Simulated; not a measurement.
Ge2F polymorphs, one row open

The calculation used an electronic-structure code, DFT PBE, scalar-relativistic, plane waves, PAW. All cells share a 420 eV cutoff and Γ-centred k meshes spaced at most about 0.3 Å⁻¹ (about 0.25 or finer for metals, 2π included). No spin polarisation.

All energies are static (0 K, no zero-point motion). Rows are sorted by volume; energies count from the lowest form computed. Coordination counts F atoms around Ge (those within 1.25 times the shortest such distance or 1.15 times the sum of covalent radii; the shortest distance is added where it is long for a bond).

```
row                       form    source  atoms     coordination  V (Å³/atom)  gap on mesh (eV)  ΔE (meV/atom)
  1                     P6/mmm  invented      3  Ge 6 from 2.9 Å         16.1                 0            215
  2                       Fmmm  invented      3  Ge 2 from 2.4 Å         16.3                 0              ?
  3                   P4_2/nmc  invented      6  Ge 2 from 2.4 Å         16.7                 0             99
  4                       Immm  invented      3             Ge 1         17.3                 0              0
  5  anti-fluorite type, Fm-3m  invented      3  Ge 4 from 2.6 Å         18.1                 0            570
  6                   P4_2/mnm  invented      6             Ge 1         19.6                 0            462
```

The cell of row 2:

```
Ge F
1.0
     0.00000    2.57869    6.59068
     1.43844    0.00000    6.59068
     1.43844    2.57869    0.00000
Ge F
2 1
Direct
  0.35200 0.35200 0.64800
  0.64800 0.64800 0.35200
  0.00000 0.00000 0.00000
```

Problem. Estimate the missing energy, and say where the row ranks.

Solution. 148 meV/atom, which puts it above row 3 and below row 1. Counting F atoms around Ge, row 2 has Ge 2 from 2.4 Å and the lowest form (row 4) has Ge 1.

An observed structure of this formula, if there is one, may be missing.

Weakly bound directions are ill-defined at this level, which has no dispersion term (P4_2/nmc, Fmmm, P4_2/mnm), and this can change margins and order among such cells. In Immm, Fmmm, P6/mmm, Fm-3m an odd number of electrons in the primitive cell allows no gap without spin; a larger cell or a magnetic state could open one. Cells relaxed within their symmetry can be saddle points. Some types were kept out of the candidates beforehand, so the set may lack a known form.
